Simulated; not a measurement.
Method: PBE, no spin polarisation; PAW, plane waves to 420 eV, 6×6×6 Γ-centred mesh, fermi-dirac occupations (width 0.1 eV), atoms fixed.

Computed maps in the lattice plane spanned by b (left to right, 7.38 Å, 22 points from zero) and c (bottom to top, 7.38 Å, 22 points from zero), 60° apart, at height 0.250 along a. The fields are smooth PAW ones with compensation charges, not the true ones near nuclei.

Valence density. Digits on a logarithmic scale: 0 up to 0.03 e/Å³, each further digit a factor of 1.6, 9 from 1.3 e/Å³ up:
```
3455543100123455443333
4567765310124677764433
4578887531124688886543
4578888753124688888643
3578747874213688558864
3358866885312478758874
3246888886411257888875
3224678876410135788875
3112456665310012466664
2100134444210001234443
1111112222111111112222
1234432111112344321111
1356764200124566543100
1468997530124678875310
1479999852124688887531
1369989974224688678753
2247998996313578648864
2125899997411468878875
3113579986410246888875
3101246765310124577765
3211123443211122355554
3333221111112333334443
```

ELF. Ten even steps from '0' (0.00) to '9' (0.92):
```
1367874000026887421111
2589999610048999863111
2688899960038999897411
1587128984017995148731
1488000897104894004962
0179500498301698001884
1048974698500379845997
3016999998610037999998
4001699998510003689998
2000047886200000147886
0000000342000110001342
0035410000002565310000
0378985100026888874000
0589999720048999998610
0499769971038996489960
0189602995007994008994
1059920698104997002997
3017996799400699501898
4001799998500168987897
2000158987300014788886
1000001453000000145653
0124310000002431011221
```

Question: The cell is Rb2PdBr6. Which atoms lie within 0.2 Å of this plane, and where (fractions of b and c)?

Answer: Rb at (0.25, 0.25), Br at (0.76, 0.24), Br at (0.76, 0.76), Br at (0.24, 0.76). The whole cell:
```
Pd Rb Br
1.0
     0.00000    5.21838    5.21838
     5.21838    0.00000    5.21838
     5.21838    5.21838    0.00000
Pd Rb Br
1 2 6
Direct
  0.00000 0.00000 0.00000
  0.25000 0.25000 0.25000
  0.75000 0.75000 0.75000
  0.76000 0.24000 0.24000
  0.24000 0.76000 0.24000
  0.24000 0.76000 0.76000
  0.76000 0.24000 0.76000
  0.24000 0.24000 0.76000
  0.76000 0.76000 0.24000
```

Origin: a known structure type with other elements, at an estimated volume, so it need not be a known compound.

Run time: the run behind this (9 atoms in its input) needed 72 s (wall time) on one thread (processor not recorded). The program was a development build.
